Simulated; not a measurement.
Guessed and relaxed cells of NaHfRu₂

Recipe of this trial structure of NaHfRu₂: close-packed layers stacked ABCB (P3m1, No. 156) (elements of the layers in order: Ru Ru Hf Na). The dimensions are guesses.

POSCAR.start

```
Na Hf Ru
1.0
     3.19999    0.00000    0.00000
    -1.60000    2.77128    0.00000
     0.00000    0.00000    9.84728
Na Hf Ru
1 1 2
Direct
  0.33333 0.66667 0.73304
  0.66667 0.33333 0.43498
  0.00000 0.00000 0.00000
  0.33333 0.66667 0.20038
```

All numbers below come from DFT PBE, scalar-relativistic, plane waves, PAW. Cutoff 420 eV, Gaussian smearing, Γ-centred meshes. Cell and atoms relax first on a coarse mesh and then on a finer one. In between, the cell is made exact in the group found at 0.06 Å. In metals the finer mesh still leaves noise of several meV/atom or more. The steps can't lower the symmetry of their start. No spin polarisation in the relaxation; trial moments died out in a coarse test.

POSCAR.end

```
Na Hf Ru
1.0
     2.84201    0.00000    0.00000
    -1.42101    2.46125    0.00000
     0.00000    0.00000   10.31417
Na Hf Ru
1 1 2
Cartesian
  0.0000 1.6408 7.6268
  1.4210 0.8204 4.4863
  0.0000 0.0000 0.0046
  0.0000 1.6408 1.9962
```

The symmetry stays P3m1 (No. 156). The volume per atom shrinks by 17.4 %, from 21.8 to 18.0 Å³. The shortest distance goes from 2.70 Å (Ru–Ru) to 2.58 Å (Ru–Ru). The ratio c/a of the conventional cell changes by a factor of 1.18. The energy falls by about 0.31 eV/atom (the start's value is from the coarse mesh).

For NaHfRu₂, the volume per atom is 18.04 Å³. The density is 9.29 g/cm³, the formation energy is +0.45 eV/atom and the gap on the 18×18×6 mesh of the 4-atom cell is 0 eV (a metal).

The zero of energy is the elements' standard structures at the same level; no fitted shifts are applied. The separate elements lie lower, so it is unstable against them.

The last run used Gaussian smearing of 0.10 eV. These runs have no spin–orbit coupling, which can matter for Hf. Symmetry constrained the relaxation, so the result can be a saddle point. In all, the 3 runs took 7.8 min on 1 thread of Intel(R) Xeon(R) Processor @ 2.70GHz, with other jobs on the host.
